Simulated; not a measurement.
This is a band-structure calculation with a plane-wave code on an ordered 8-atom cell of In3GaN4 on the zincblende lattice (Amm2); the level of theory is PBE. The cell was relaxed beforehand with r2SCAN.

The input:
```yaml
crystal:
  lattice:
    - [3.4416769424, 0.0, 0.0]
    - [0.0, 3.4490710891, 4.8851350817]
    - [0.0, -3.4490710891, 4.8851350817]
  atoms:
    - { symbol: Ga, position: [0.0, -0.0014439219, -0.0014439219] }
    - { symbol: In, position: [0.5, 0.0003961637, 0.4999266663] }
    - { symbol: In, position: [0.5, 0.4999266663, 0.0003961637] }
    - { symbol: In, position: [0.0, 0.499372769, 0.499372769] }
    - { symbol: "N", position: [0.5, 0.1108138358, 0.1108138358] }
    - { symbol: "N", position: [0.0, 0.1173276943, 0.6485494459] }
    - { symbol: "N", position: [0.0, 0.6485494459, 0.1173276943] }
    - { symbol: "N", position: [0.5, 0.6250573469, 0.6250573469] }
kpoints:
  mp_grid: { grid: [8, 4, 4] }
  band_path:
    path:
      - [[0.0, 0.0, 0.0], [4.172998733564e-35, 0.5, 0.5], [-2.250480494369e-34, 0.6253790246801, 0.3746209753199]]
      - [[-7.971081972022e-34, 0.3746209753199, -0.3746209753199], [0.0, 0.0, 0.0], [0.5, -9.841568472246e-34, 1.152393122891e-33], [0.5, 0.3746209753199, -0.3746209753199]]
      - [[0.5, 0.6253790246801, 0.3746209753199], [0.5, 0.5, 0.5], [4.172998733564e-35, 0.5, 0.5]]
      - [[0.0, 0.0, 0.0], [-5.110781233196e-34, 0.5, 4.462447769447e-17], [0.5, 0.5, 4.462447769447e-17], [0.5, -9.841568472246e-34, 1.152393122891e-33], [0.5, 0.5, 0.5]]
    npoints: 10
hamiltonian:
  xc: pbe
scf:
  occupations: { method: fermi_dirac, width: 0.02 }
  n_extra_bands: 6
output:
  forces: true
  stress: true
  eigenvalues: true
```

Command: `dft run input.yaml --threads 4 --pin off --max-ram 6451MiB --backend cpu --events-out ev --progress --plain --runs-dir out`. Wall time 8.6 s on 4 threads of Intel(R) Xeon(R) Platinum 8259CL CPU @ 2.50GHz (Skylake/Cascade Lake) (shared host), load about 0.3 per core; peak host memory 0.68 GiB.

Q: What will the output look like, and what does it show?

A: Main lines of the log:
```
Functional definition: PBE
Crystal: 8 atoms, lattice volume = 115.979 Å³
Basis set: ecut = 420 eV, 2261 PW (Γ)
Bands: 42, of which v1, the nominal top of the filled ones, is band 36 counted from 1 (35 counted from 0)
Symmetry: 4 space group operations
Space group: Amm2 (ITA 38)
k-points: 35 of 128 (time reversal used)
NSCF: frozen V_eff on 114 k-points
Free energy (F): -22112.298070 eV
Internal energy: -22112.297585 eV  (E = F + TS)
E sigma→0 (E₀):  -22112.297827 eV
Entropy (-TS):   -0.000485 eV (-0.061 meV/atom)
Fermi energy:    9.562463 eV
--- Forces (eV/Å), atoms counted from 1 ---
  atom   1  Ga      0.00000      0.00000      0.07285
  atom   2  In      0.00000      0.07184    -0.00319
  atom   3  In      0.00000    -0.07184    -0.00319
  atom   4  In      0.00000      0.00000    -0.05399
  atom   5  N       0.00000      0.00000      0.01372
  atom   6  N       0.00000      0.02665    -0.01483
  atom   7  N       0.00000    -0.02665    -0.01483
  atom   8  N       0.00000      0.00000      0.00345
--- Stress (GPa, compression-positive) ---
        4.312732       0.000000       0.000000
        0.000000       4.457293       0.000000
        0.000000       0.000000       4.441535
  P = ⅓ Tr σ = 4.4039 GPa (44.039 kbar)
```
Iteration counts and the last digits belong to this one run.

Levels along the path, in eV from the valence top (v1 is the last filled band, c1 the first empty one):
```tsv
point	distance (1/Å)	v3	v2	v1	c1	c2	c3
Γ	0.00	-0.15	-0.08	-0.06	0.00	2.94	3.24
·	0.32	-0.74	-0.41	-0.36	1.60	3.10	4.00
Y	0.64	-1.09	-0.91	-0.77	2.82	3.11	4.63
·	0.76	-1.11	-1.05	-0.63	2.88	3.17	4.12
C₀	0.87	-1.19	-1.06	-0.45	2.92	3.32	3.64
Σ₀	0.87	-1.19	-1.06	-0.45	2.92	3.32	3.64
·	1.14	-0.89	-0.68	-0.14	1.95	3.35	3.60
·	1.49	-0.45	-0.11	0.00	0.26	2.98	3.23
Γ	1.55	-0.15	-0.08	-0.06	0.00	2.94	3.24
·	1.92	-1.27	-0.56	-0.15	1.72	3.91	4.54
·	2.38	-2.35	-1.23	-0.69	4.00	4.88	5.42
Z	2.47	-2.66	-1.15	-0.75	4.35	4.57	5.41
·	2.74	-2.15	-1.66	-1.30	4.26	4.59	5.57
·	3.08	-1.64	-1.13	-1.12	3.31	3.50	4.16
A₀	3.15	-1.33	-1.02	-1.01	3.09	3.30	3.79
E₀	3.15	-1.33	-1.02	-1.01	3.09	3.30	3.79
·	3.22	-1.07	-0.94	-0.92	2.90	3.15	3.47
·	3.33	-0.88	-0.88	-0.75	2.72	3.01	3.14
T	3.38	-0.88	-0.87	-0.72	2.70	3.00	3.11
·	3.65	-1.03	-1.03	-0.80	2.81	3.51	3.67
·	4.11	-1.13	-1.08	-1.02	2.90	3.31	4.63
Y	4.29	-1.09	-0.91	-0.77	2.82	3.11	4.63
Γ	4.29	-0.15	-0.08	-0.06	0.00	2.94	3.24
·	4.40	-0.68	-0.09	-0.02	0.46	3.00	3.26
·	4.68	-0.65	-0.26	-0.23	1.73	2.85	3.89
S	4.85	-0.55	-0.35	-0.35	2.18	2.59	4.20
·	5.03	-0.87	-0.56	-0.39	2.48	2.88	4.55
·	5.49	-1.66	-1.42	-1.26	3.45	4.28	4.93
R	5.76	-1.61	-1.54	-1.51	3.80	4.11	4.74
·	5.87	-1.75	-1.55	-1.45	3.87	4.19	4.79
·	6.15	-2.49	-1.32	-0.91	4.26	4.56	5.24
Z	6.32	-2.66	-1.15	-0.75	4.35	4.57	5.41
·	6.45	-2.43	-1.15	-0.75	4.20	4.42	5.06
·	6.77	-1.21	-1.12	-0.73	3.06	3.39	3.41
T	6.96	-0.88	-0.87	-0.72	2.70	3.00	3.11
```

With PBE the valence top at Σ₀–Γ (0.90 of the way from Σ₀) and the conduction bottom at Γ reach the same energy, so the least gap is zero; the least direct gap is 0.06 eV. The gap is the least over the mesh and the extra points. The mean pressure at these positions is +4.40 GPa, compression counted positive. The largest force is 0.07 eV/Å.

The cell comes from a prototype generator: it can be a known phase or a hypothetical one. Spin polarisation is off.

No spin-orbit coupling is included; it can move band edges with weight on the heavy atoms by tenths of an eV.

Gaps or overlaps of about a tenth of an eV are at the limit of these meshes: between the points read a gap can be smaller or closed.
